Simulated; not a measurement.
# As started in the second kind of void in zincblende BAs, 17 atoms, charge 0

Which settings matter for this cell? A base run comes first, then runs with one to three settings changed.

All numbers are computed with an electronic-structure code (PAW, plane waves).

1 further run of the same task is left out (it didn't finish).

**1. The system as built**

17 atoms (8 B, 9 As); a = 6.743 Å, b = 6.743 Å, c = 6.743 Å, α = 60.00°, β = 60.00°, γ = 60.00°. All atoms were shaken off their sites by about 0.02 Å along each axis. Defect site 1: (0.438, 0.938, 0.312). Starting moments add up to 1 μB.

Coordinates:

```
B As
1.0
     0.00000    4.76788    4.76788
     4.76788    0.00000    4.76788
     4.76788    4.76788    0.00000
B As
8 9
Cartesian
  0.0103 0.0104 0.0009
  4.7258 4.7468 4.7646
  2.3915 7.1335 4.7687
  7.1685 7.1241 4.7660
  7.1261 4.7731 2.3734
  2.3905 4.7713 2.4135
  4.7998 7.1276 2.4317
  4.7480 2.3918 2.3895
  1.1940 1.2262 1.2266
  5.9517 5.9590 5.9829
  3.5924 3.5671 1.2138
  3.5798 3.5267 5.9491
  3.5491 1.1945 3.5977
  3.5618 5.9871 3.5803
  1.1742 3.5602 3.5687
  5.9884 3.6025 3.5773
  5.9538 3.5842 6.5948
```

**2. PBEsol on the given atoms**

Input file in.yaml:

```yaml
crystal:
  lattice:
    - [0.000000, 4.767882, 4.767882]
    - [4.767882, 0.000000, 4.767882]
    - [4.767882, 4.767882, 0.000000]
  atoms:
    - { symbol: B, position: [0.000102, 0.000094, 0.002073] }
    - { symbol: B, position: [0.501856, 0.497455, 0.493717], spin: 0.1 }
    - { symbol: B, position: [0.997369, 0.002793, 0.498797], spin: 0.1 }
    - { symbol: B, position: [0.495155, 0.504454, 0.999035] }
    - { symbol: B, position: [0.002137, 0.495656, 0.998949] }
    - { symbol: B, position: [0.502767, 0.003435, 0.497951], spin: 0.1 }
    - { symbol: B, position: [0.499136, 0.010891, 0.995793], spin: 0.1 }
    - { symbol: B, position: [0.003484, 0.497673, 0.498161] }
    - { symbol: As, position: [0.132018, 0.125247, 0.125171], spin: 0.1 }
    - { symbol: As, position: [0.628179, 0.626648, 0.621640], spin: 0.1 }
    - { symbol: As, position: [0.124631, 0.129947, 0.623518], spin: 0.1 }
    - { symbol: As, position: [0.618300, 0.629441, 0.121384], spin: 0.1 }
    - { symbol: As, position: [0.130355, 0.624205, 0.120169] }
    - { symbol: As, position: [0.629798, 0.121132, 0.625915] }
    - { symbol: As, position: [0.624461, 0.124030, 0.122245], spin: 0.1 }
    - { symbol: As, position: [0.124937, 0.625363, 0.630632] }
    - { symbol: As, position: [0.443088, 0.940088, 0.308642], spin: 0.1 }
kpoints:
  mp_grid: { grid: [2, 2, 2], shift: [0.5, 0.5, 0.5] }
hamiltonian:
  xc: pbesol
magnetization:
  spin_polarized: true
scf:
  occupations: { method: fermi_dirac, width: 0.01 }
output:
  forces: true
  eigenvalues: true
  stress: true
  populations: true
```

Command:

```sh
> dft run in.yaml --threads 8 --pin off --max-ram 13300MiB --runs-dir r --events-out ev --progress --plain
```

**3. Changed settings: density cutoff ratio 6**

in.yaml, as its differences from that of step 2:

```diff
@@ -25,2 +25,3 @@
   mp_grid: { grid: [2, 2, 2], shift: [0.5, 0.5, 0.5] }
+basis: { ecutrho_ratio: 6 }
 hamiltonian:
@@ -31,2 +32,3 @@
   occupations: { method: fermi_dirac, width: 0.01 }
+  max_iter: 70
 output:
@@ -35,2 +37 @@
   stress: true
-  populations: true
```

**4. Variant: dispersion D3(BJ), charge changed by -1**

in.yaml, as its differences from that of step 3:

```diff
@@ -25,5 +25,6 @@
   mp_grid: { grid: [2, 2, 2], shift: [0.5, 0.5, 0.5] }
-basis: { ecutrho_ratio: 6 }
 hamiltonian:
   xc: pbesol
+  dispersion: d3bj
+total_charge: -1
 magnetization:
@@ -37 +38,5 @@
   stress: true
+  write_density: true
+  write_potential: true
+  elf: true
+  volumetric_format: npy
```

**5. Variant: smearing width 0.001 eV**

in.yaml, as its differences from that of step 4:

```diff
@@ -27,4 +27,2 @@
   xc: pbesol
-  dispersion: d3bj
-total_charge: -1
 magnetization:
@@ -32,4 +30,4 @@
 scf:
-  occupations: { method: fermi_dirac, width: 0.01 }
-  max_iter: 70
+  occupations: { method: fermi_dirac, width: 0.001 }
+  max_iter: 100
 output:
@@ -38,5 +36 @@
   stress: true
-  write_density: true
-  write_potential: true
-  elf: true
-  volumetric_format: npy
```

**6. Run again with cutoff 650 eV, at most 6 cycles**

in.yaml, as its differences from that of step 5:

```diff
@@ -25,2 +25,3 @@
   mp_grid: { grid: [2, 2, 2], shift: [0.5, 0.5, 0.5] }
+basis: { ecutwfc: 650 }
 hamiltonian:
@@ -30,4 +31,4 @@
 scf:
-  occupations: { method: fermi_dirac, width: 0.001 }
-  max_iter: 100
+  occupations: { method: fermi_dirac, width: 0.01 }
+  max_iter: 6
 output:
```

**7. Run again with density threshold 0.001 eV, xc grid 2, mixer anderson**

in.yaml, as its differences from that of step 6:

```diff
@@ -25,3 +25,3 @@
   mp_grid: { grid: [2, 2, 2], shift: [0.5, 0.5, 0.5] }
-basis: { ecutwfc: 650 }
+basis: { xc_grid: 2 }
 hamiltonian:
@@ -32,3 +32,5 @@
   occupations: { method: fermi_dirac, width: 0.01 }
-  max_iter: 6
+  max_iter: 80
+  convergence: { dr2_threshold: 1e-03 }
+  mixing: { algorithm: anderson }
 output:
```

What does the calculation give? Wanted: for each run, settings; status; energy from base; forces from base.

The runs gave:

| settings | status | cycles | time | energy from base (meV/atom) | forces from base (eV/Å rms) | filled to empty level on the mesh (eV) |
| --- | --- | --- | --- | --- | --- | --- |
| base | converged | 13 | 7.2 s (8 CPU threads) | 0 | 0 | none |
| density cutoff ratio 6 | converged | 13 | 6.1 s (8 CPU threads) | 0.0 | 0.000 | - |
| dispersion D3(BJ), charge changed by -1 | converged | 17 | 10 s (8 CPU threads) | - | 0.198 | - |
| smearing width 0.001 eV | converged | 14 | 6.3 s (8 CPU threads) | 0.0 | 0.002 | - |
| cutoff 650 eV, at most 6 cycles | not converged | - | 8.4 s (8 CPU threads) | - | - | - |
| density threshold 0.001 eV, xc grid 2, mixer anderson | converged, settings too loose | 15 | 8.1 s (8 CPU threads) | 0.0 | 0.000 | - |

The base run shows no spacing between filled and empty levels on this coarse mesh with displaced atoms and smearing, so occupations can shift between runs, and part of each change may come from that and not from the setting itself.

**Reading.** Among these variants the forces move most with dispersion D3(BJ), charge changed by -1 (0.198 eV/Å rms). 1 of 5 variants gave no result: cutoff 650 eV, at most 6 cycles (not converged).

Cost: 6 timed runs behind this (inputs of 17 atoms; 1 unconverged or failed) lasted 6.1 to 10 s of wall time each (median 7.7 s), on 8 threads of AMD EPYC 7R43. The hosts were shared, and the program was a development build.
